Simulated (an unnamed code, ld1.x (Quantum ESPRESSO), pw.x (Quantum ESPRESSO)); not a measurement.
# Equation-of-state test of one TM potential (Li (Z = 3))

lithium (Li), norm-conserving Troullier–Martins (Kleinman–Bylander form), made with ld1.x (Quantum ESPRESSO) 7.5 (PBE, scalar-relativistic). Core [He], reference 2s1 2p0. Waves: 2s (bound): rc 2.40 bohr; 2p (bound, empty): rc 4.20 bohr; 3d channel at 0.4 Ry: rc 3.25 bohr. Local part: the d channel. Core correction: none.

Atomic tests: cutoffs needed: 6 Ry and 6 Ry (the cutoffs (Ry, on a coarse ladder) from which the occupation-weighted sum of valence levels, in a spherical-Bessel basis at the reference potential, stays within 10 and 1 mRy of its value at 400 Ry); ghost test: no extra level below or beside the all-electron valence levels (s, p, d, f tested) (spherical-Bessel basis up to 400 Ry, 20 bohr box); largest excitation error: +5.0 meV (all-electron minus pseudo) for 2s0.5 2p0, out of 2 test configurations.

Crystal test: bcc Li in pw.x 7.5, no spin, 13³ k-points, Fermi–Dirac smearing 0.01 Ry, cutoffs 35/140 Ry. The reference is all-electron LAPW (unnamed code) with the same functional, mesh and smearing; V0 and B0 come from Birch–Murnaghan fits to the pressures at five volumes. Errors are pseudo minus all-electron; Δ is the rms difference of the E(V) curves that follow from these fits, minima aligned, over ±6 % about the mean V0. Mesh and smearing are coarse, so the numbers serve the comparison and aren't converged zero-temperature values; the lattice is a test structure that the element need not adopt.

All-electron: a0 = 3.436 Å (V0 = 20.29 Å³/atom), B0 = 13.8 GPa.

Problem. How far does the potential miss the all-electron equation of state?

Solution. mean pressure error (GPa): -0.90. The pressure does not cross zero within the volumes sampled, so no fit is given. The largest radius (4.20 bohr) exceeds half the bond length (2.82 bohr), so the spheres overlap, which is one possible source of error among others. This is a poor potential for the solid.

```csv
V (Å³/atom),P all-electron (GPa),P pseudo (GPa)
19.352,0.71,-0.38
19.862,0.30,-0.68
20.371,-0.05,-0.94
20.880,-0.38,-1.18
21.390,-0.67,-1.40
```

Problem. At the middle volume, how do free energy and pressure move when the wave cutoff is lowered (ecutrho kept at four times it)?

Solution.

```
cutoff (Ry)  shift of F (meV/atom)  shift of P (GPa)
         16                   +0.6             -0.01
         21                   +0.1             -0.00
         28                   +0.0             +0.00
```

The 8 pw.x runs together took about 23 s on one core of a shared server CPU.
